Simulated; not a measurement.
**Charge transition levels of a Si vacancy in β-Si3N4 (first site at 0.232, 0.406, 0.417 in fractions of the cell)**

Supercell of 41 atoms (a = 7.625 Å, b = 7.625 Å, c = 8.731 Å, α = 90.00°, β = 90.00°, γ = 120.00°), the Γ point alone, the program with PAW and plane waves, without spin–orbit coupling. Each charge state was relaxed with PBEsol; other functionals are single points on PBEsol atoms; where several starts ran, each row takes the lowest. The valence top and gap of the host come from its small cell on a dense mesh, with the band extrema sought between the mesh points, lined up by the mean potential. Energies hold the monopole and alignment terms (assumed dielectric constant 8) and put the Fermi level at the host's valence top.

HSE06 (host gap 5.76 eV):

```csv
charge,energy less that of q = 0 (eV),moment (μB),nearest atoms to the placed atom or the middle of the vacant sites (Å)
0,0.000,2.0 (absolute 4.2),"N 1.75, N 1.81, N 1.84, N 1.88"
−1,1.281,1.0 (absolute 3.1),"N 1.78, N 1.79, N 1.83, N 1.86"
−4,9.375,0 (no spin),"N 1.83, N 1.87, N 1.90, N 1.90"
```

Problem. Where do the HSE06 transition levels lie? A level (q/q′) is [E(q′) − E(q)]/(q − q′).

Solution. Among the charges computed, from the valence top: (0/−1) at 1.28 eV; (−1/−4) at 2.70 eV, across charges that are missing here (it is a level only if those are never the lowest).

PBEsol (host gap 4.19 eV):

```csv
charge,energy less that of q = +1 (eV),moment (μB),nearest atoms to the placed atom or the middle of the vacant sites (Å)
+1*,0.000,5.0,"N 1.78, N 1.81, N 1.85, N 1.86"
0*,-0.333,4.0,"N 1.80, N 1.80, N 1.83, N 1.84"
−1*,0.023,3.0,"N 1.79, N 1.80, N 1.83, N 1.84"
−2,1.193,2.0,"N 1.79, N 1.83, N 1.83, N 1.87"
−3,3.207,1.0,"N 1.84, N 1.84, N 1.85, N 1.91"
−4,5.993,0 (no spin),"N 1.83, N 1.87, N 1.90, N 1.90"
```

Problem. Where do the PBEsol transition levels lie? A level (q/q′) is [E(q′) − E(q)]/(q − q′).

Solution. Among the charges computed, from the valence top: (+1/0) at -0.33 eV (with a starred state), below the gap; (0/−1) at 0.36 eV (with a starred state); (−1/−2) at 1.17 eV (with a starred state); (−2/−3) at 2.01 eV; (−3/−4) at 2.79 eV.

* the charge sits partly or wholly in a band of the host, so this cell can't place a level with this state, and a match or miss with it says little.

A level within a few tenths of an eV of an edge may be shallow, or near the edge only because that functional's gap is too small. A cell of this size at one k point can't place a shallow carrier.

Semilocal functionals tend to spread a hole or an electron that a hybrid traps, and a hybrid on PBEsol atoms lacks the distortion that traps it.

The alignment term reaches 1.77 eV here, and the levels are uncertain by a good part of that.

By PBEsol the host's top filled band at this k point lies 0.16 eV below the valence top and its lowest empty band 0.00 eV above the conduction edge. A charge in those bands shifts the levels by as much, and the point-charge term doesn't apply to it.

A level outside the gap means that one of its two charge states isn't stable for a Fermi level in the gap, in this cell.

The silicon vacancy acts as a deep, multiple acceptor. Removing Si leaves four nitrogen neighbours with dangling bonds of mostly N 2p character, which together lack four electrons, so the −4 state corresponds to filled lone pairs. In PBEsol the (−2/−3) and (−3/−4) levels lie well inside the gap and in ascending order, as expected when each added electron is repelled by those already crowded around the vacancy.

That order suggests that the HSE06 value at 2.70 eV is an average over separate one-electron steps rather than a true three-electron transition. In HSE06 the absolute moments of the neutral and −1 states far exceed the net ones, which points to unpaired spins on different nitrogen atoms, some of them antiparallel, rather than a single high-spin shell.

Among the states computed, the vacancy would take up electrons from donors as the Fermi level rises, but without formation energies nothing follows about how many vacancies form or how strongly they compensate doping.

Wall-clock times, where recorded: PBEsol single point (3 runs, 2 to 42 atoms), 2.1 to 6.9 s each on 7 to 8 threads, plus one NVIDIA GB300 GPU for one of the runs; PBEsol relaxation (6 runs, 41 atoms), 3.6 to 21 s each on 7 to 8 threads, plus one NVIDIA GB300 GPU for 4 of the runs; HSE06 single point (5 runs, 2 to 42 atoms), 5.4 to 78 s each on 2 to 8 threads, plus one NVIDIA GB300 GPU for 2 of the runs. They ran on 2 to 8 threads of Arm Neoverse V2 (where recorded), plus one NVIDIA GB300 GPU for 7 of the runs. Launch command of the longest: `dft run in.yaml --threads 7 --pin off --max-ram 13300MiB --runs-dir r --events-out ev --progress --plain`. Each time covers all that its run computed. Some machines were shared, and the program was a development build.
